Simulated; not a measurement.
Method: DFT PBE, scalar-relativistic, plane waves, PAW. All cells share a 420 eV cutoff and Γ-centred k meshes spaced at most about 0.3 Å⁻¹ (about 0.25 or finer for metals, 2π included). No spin polarisation.

All energies are static (0 K, no zero-point motion).

Compare these two cells of Si3N2, each relaxed at this level.

A.

```xyz
5
Lattice="1.4298 0.8255 9.5416 -1.4298 0.8255 9.5416 0.0000 -1.6509 9.5416" Properties=species:S:1:pos:R:3 pbc="T T T"
Si    0.0000    0.0000   14.3124
Si    0.0000    0.0000   26.0532
Si    0.0000    0.0000    2.5716
N     0.0000    0.0000    7.5728
N     0.0000    0.0000   21.0521
```

B.

```xyz
5
Lattice="1.4145 0.8167 8.6055 -1.4145 0.8167 8.6055 0.0000 -1.6334 8.6055" Properties=species:S:1:pos:R:3 pbc="T T T"
Si    0.0000    0.0000    0.0000
Si    0.0000    0.0000    5.4031
Si    0.0000    0.0000   20.4134
N     0.0000    0.0000   11.0774
N     0.0000    0.0000   14.7390
```

**Question.** Which is lower in energy, and by how much?

**Answer.** A is lower, by 180 meV/atom. A has space group R-3m (No. 166), 13.5 Å³/atom and no gap on its mesh; B has space group R-3m (No. 166), 11.9 Å³/atom and no gap. Counting N atoms around Si (those within 1.25 times the shortest such distance or 1.15 times the sum of covalent radii, 1.27 where that leaves under three; the shortest distance is added where it exceeds 1.18 times the sum of covalent radii; a slash parts the counts of unlike sites), A has Si 3/6 from 3.3 Å and B has Si 3/6 from 3.0 Å. Both come from invented guesses. The lowest form computed isn't among them: it has space group Cmc2_1 (No. 36), 14.0 Å³/atom and lies 289 meV/atom below the best shown.

No dispersion correction is applied, so the spacing and binding between layers, chains or molecules are poorly described (R-3m at 13.5 Å³/atom, R-3m at 11.9 Å³/atom), and this can change margins and order among such cells. Cells relaxed within their symmetry can be saddle points. Some types were kept out of the candidates beforehand, so the set may lack a known form.
